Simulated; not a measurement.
Relaxation: AlCl₃

Launch command:

```bash
dft run input.yaml --threads 2 --pin off --max-ram 3584MiB --backend cpu --events-out ev --progress --plain --runs-dir out
```

Input:

```yaml
crystal:
  lattice:
    - [6.100579, 0.0, 0.0]
    - [3.05029, -5.342826, 0.0]
    - [1.981266, 0.0, -5.757273]
  atoms:
    - { symbol: Al, position: [0.1666, 0.6668, 0.0] }
    - { symbol: Al, position: [0.8334, 0.3332, 0.0] }
    - { symbol: Cl, position: [0.2309, 0.0, 0.7538] }
    - { symbol: Cl, position: [0.7691, 0.0, 0.2462] }
    - { symbol: Cl, position: [0.928, 0.6508, 0.7579] }
    - { symbol: Cl, position: [0.4212, 0.6508, 0.2421] }
    - { symbol: Cl, position: [0.072, 0.3492, 0.2421] }
    - { symbol: Cl, position: [0.5788, 0.3492, 0.7579] }
  symmetry: { tolerance: 0.0003 }
kpoints:
  mp_grid: { grid: [4, 4, 4], shift: [0, 0, 0] }
magnetization:
  spin_polarized: false
scf:
  occupations: { method: fermi_dirac }
  lower_state_search: "off"
hamiltonian:
  pseudopotentials: { kind: paw }
  xc: pbe
basis:
  ecutwfc: 420
  fft_grid_basis: typed
relax:
  max_steps: 80
  cell: { p_target: 5.0 }
output:
  forces: true
  stress: true
  eigenvalues: true
  bader: true
  populations: true
  elf: true
  write_potential: true
  volumetric_format: npy
  dos:
    e_range: [-12, 8]
    de: 0.05
    projected: { site_lists: { Al: [Al], Cl: [Cl] } }
checkpoint:
  read: saved_state
```

Origin of the cell: a known structure type with other elements, at an estimated volume, so it need not be a known compound.

The smearing width isn't typed, so it takes its default of 0.1 eV.

The saved state is a converged single point of the same cell.

Output (shortened):

```
Pseudopotentials: kind: paw
Pseudopotential: Al, paw, valence charge 3, recommended cutoff 420 eV (normal), Al.paw
Pseudopotential: Cl, paw, valence charge 7, recommended cutoff 420 eV (normal), Cl.paw
Functional definition: PBE
  exchange = pbe_x(kappa = kappa, mu = beta*pi^2/3)
  correlation = pbe_c(beta = beta)
Crystal: 8 atoms, lattice volume = 187.654 Å³
Basis set: ecut = 420 eV, 3671 PW (Γ), exchange–correlation on 90×90×90 points (8 copies of the dense FFT grid, shifted against one another)
Bands: 32, of which v1, the nominal top of the filled ones, is band 24 counted from 1 (23 counted from 0)
Symmetry: 4 space group operations
Space group: C2/m (ITA 12), of the structure as read, at distance tolerance 1.7e-3 Å
[… 6 lines left out …]
Initial density: read from a saved state, or passed on in memory by an earlier SCF of this step, an earlier step, the calling program or the single point that the run made first
Functional: x = pbe(κ = 0.804, μ = 0.219515), c = pbe(β = 0.066725)
SCF iter   1: F=—  HF=-7563.510689 eV  Δρ=2.10e-4  dr2=6.09e-5
SCF iter   2: F=—  HF=-7563.510987 eV  Δρ=1.11e-4  dr2=1.53e-5
SCF iter   3: F=—  HF=-7563.511089 eV  Δρ=2.05e-5  dr2=1.21e-6
SCF iter   4: F=-7563.511091 eV  HF=-7563.511091 eV  Δρ=6.68e-6  dr2=5.97e-8
relax step   1: F+E_penalty+E_count = -7563.511091 eV  Δ(F+E_penalty+E_count) = +0.000e0 eV  max|allowed force component| = 1.032e0 eV/Å  Δτ_max = 0.0000 Å  P = -4.630 GPa  Ω = 187.654 Å³  (4 […]
relax step   2: F+E_penalty+E_count = -7563.732188 eV  Δ(F+E_penalty+E_count) = -2.211e-1 eV  max|allowed force component| = 2.394e-1 eV/Å  Δτ_max = 0.0120 Å  P = +3.088 GPa  Ω = 163.932 Å³ […]
relax step   3: F+E_penalty+E_count = -7563.691055 eV  Δ(F+E_penalty+E_count) = +4.113e-2 eV  max|allowed force component| = 2.115e-1 eV/Å  Δτ_max = 0.0390 Å  P = +5.555 GPa  Ω = 162.099 Å³ […]
relax step   4: F+E_penalty+E_count = -7563.659502 eV  Δ(F+E_penalty+E_count) = +3.155e-2 eV  max|allowed force component| = 2.024e-2 eV/Å  Δτ_max = 0.0264 Å  P = +5.097 GPa  Ω = 160.724 Å³ […]
relax step   5: F+E_penalty+E_count = -7563.672103 eV  Δ(F+E_penalty+E_count) = -1.260e-2 eV  max|allowed force component| = 1.091e-2 eV/Å  Δτ_max = 0.0032 Å  P = +5.014 GPa  Ω = 161.106 Å³ […]
relax step   6: F+E_penalty+E_count = -7563.673114 eV  Δ(F+E_penalty+E_count) = -1.012e-3 eV  max|allowed force component| = 3.700e-3 eV/Å  Δτ_max = 0.0017 Å  P = +5.000 GPa  Ω = 161.136 Å³ […]
relax step   7: F+E_penalty+E_count = -7563.672179 eV  Δ(F+E_penalty+E_count) = +9.347e-4 eV  max|allowed force component| = 3.697e-3 eV/Å  Δτ_max = 0.0000 Å  P = +4.989 GPa  Ω = 161.136 Å³  stress off target by 2.00e-2 GPa […]
SCF 7 converged in 5 iterations: F = -7563.672179 eV  dr2 = 8.57e-12
basis re-selected at this cell: Δ(F+E_penalty+E_count) = +9.347e-4 eV, ΔP = -0.010 GPa vs the last step (what re-selecting the basis moved, of the pressure what is left beyond the Pulay corre […]
SCF converged after 5 iterations
Free energy (F): -7563.672179 eV
Harris-Foulkes:  -7563.672179 eV  (|F-HF|=9.09e-13)
Internal energy: -7563.672179 eV  (E = F + TS)
E sigma→0 (E₀):  -7563.672179 eV
Fermi energy:    5.834722 eV
--- Per-component energies (eV) ---
  E_band       = -88.041233
  E_kinetic    = 1025.193072
  E_local      = -1370.253510  (includes V_loc(G=0)·N_el)
  E_nonlocal   = 189.345352
  E_hartree    = 425.807603
  E_xc         = -726.638213
  E_vxc        = -796.270386  (∫ρ·V_xc dr)
  E_paw        = -4889.740736  (= ΣΔE_a)
  E_vpaw       = 12.328458  (= ΣTr[D̂ρ^β])
  E_aug_tail   = 0.000541  (compensation charges beyond the density's cutoff)
  E_ewald      = -2217.386288
  E_smearing   = -0.000000  (= −TS)
  Σ components = -7563.672179   (vs F -7563.672179, Δ=0.00e0)
--- Forces (eV/Å), atoms counted from 1 ---
  atom   1  Al     0.000000    -0.003697     0.000000
  atom   2  Al    -0.000000     0.003697    -0.000000
  atom   3  Cl     0.000526     0.000000    -0.000972
  atom   4  Cl    -0.000526    -0.000000     0.000972
  atom   5  Cl    -0.002611     0.001114     0.000267
  atom   6  Cl     0.002611     0.001114    -0.000267
  atom   7  Cl     0.002611    -0.001114    -0.000267
  atom   8  Cl    -0.002611    -0.001114     0.000267
  max |Σ_I F_I| component: 1.73e-18 eV/Å
--- Stress (GPa, compression-positive) ---
        4.997439       0.000000      -0.010616
        0.000000       4.984177      -0.000000
       -0.010613      -0.000000       4.986486
  P = ⅓ Tr σ = 4.9894 GPa (49.894 kbar)
--- Relaxed structure (6 steps of the walk, 6 accepted, 1 SCFs on fresh bases) ---
  F+E_penalty+E_count = -7563.672179 eV   max|allowed force component| = 3.697e-3 eV/Å   (the final SCF, on the basis selected at the relaxed cell)
  cell:  # Å, volume = 161.1365 Å³
    - [5.812874, 2.719e-7, -0.014379]
    - [2.906437, -5.029070, -0.007189]
    - [1.901399, 8.896e-8, -5.516779]
  atoms:
    - { symbol: Al, position: [0.166470, 0.667061, 2.168e-19] }
    - { symbol: Al, position: [0.833530, 0.332939, 4.336e-19] }
    - { symbol: Cl, position: [0.228147, 1.025e-19, 0.757303] }
    - { symbol: Cl, position: [0.771853, -1.228e-19, 0.242697] }
    - { symbol: Cl, position: [0.927455, 0.651113, 0.761445] }
    - { symbol: Cl, position: [0.421432, 0.651113, 0.238555] }
    - { symbol: Cl, position: [0.072545, 0.348887, 0.238555] }
    - { symbol: Cl, position: [0.578568, 0.348887, 0.761445] }
--- Löwdin populations: 8 sites ---
  site symbol       q [e]
     0     Al      2.2164
     1     Al      2.2164
     2     Cl      7.1956
     3     Cl      7.1956
     4     Cl      7.1933
     5     Cl      7.1933
     6     Cl      7.1933
     7     Cl      7.1933
  spilling = 0.008397 (of n_electrons = 48.000000)
--- Bader charges: 8 sites ---
  site symbol  charge [e]  shift [e]
     0     Al      2.4131     0.0006
     1     Al      2.4131     0.0006
     2     Cl     -0.8031     0.0002
     3     Cl     -0.8031     0.0002
     4     Cl     -0.8050     0.0002
     5     Cl     -0.8050     0.0002
     6     Cl     -0.8050     0.0002
     7     Cl     -0.8050     0.0002
  estimated error of the sums over rays = 3.2e-4 e
```

Before:

Space group C2/m (No. 12); the run's cell has a = 6.101 Å, b = 6.152 Å, c = 6.089 Å, α = 80.72°, β = 71.01°, γ = 60.28°. Shortest distances: Al–Cl 2.43 Å, Cl–Cl 3.35 Å, Al–Al 3.53 Å.

After:

Space group C2/m (No. 12); the run's cell has a = 5.813 Å, b = 5.809 Å, c = 5.835 Å, α = 80.55°, β = 70.84°, γ = 59.98°. Shortest distances: Al–Cl 2.31 Å, Cl–Cl 3.16 Å, Al–Al 3.35 Å.

- Enthalpy lowered by: 123.6 meV/atom
- Volume change: -14.13 %
- Final pressure: 4.99 GPa
- Relaxation steps listed: 7
- Gap on the mesh: 4.89 eV

Caveats: the relaxation held the start's symmetry, so the end may be a saddle point.

It ran for 78 s on 2 threads of Intel(R) Xeon(R) Platinum 8375C CPU @ 2.90GHz (Ice Lake), with other jobs on the host, peak memory 0.57 GiB, from a saved density.
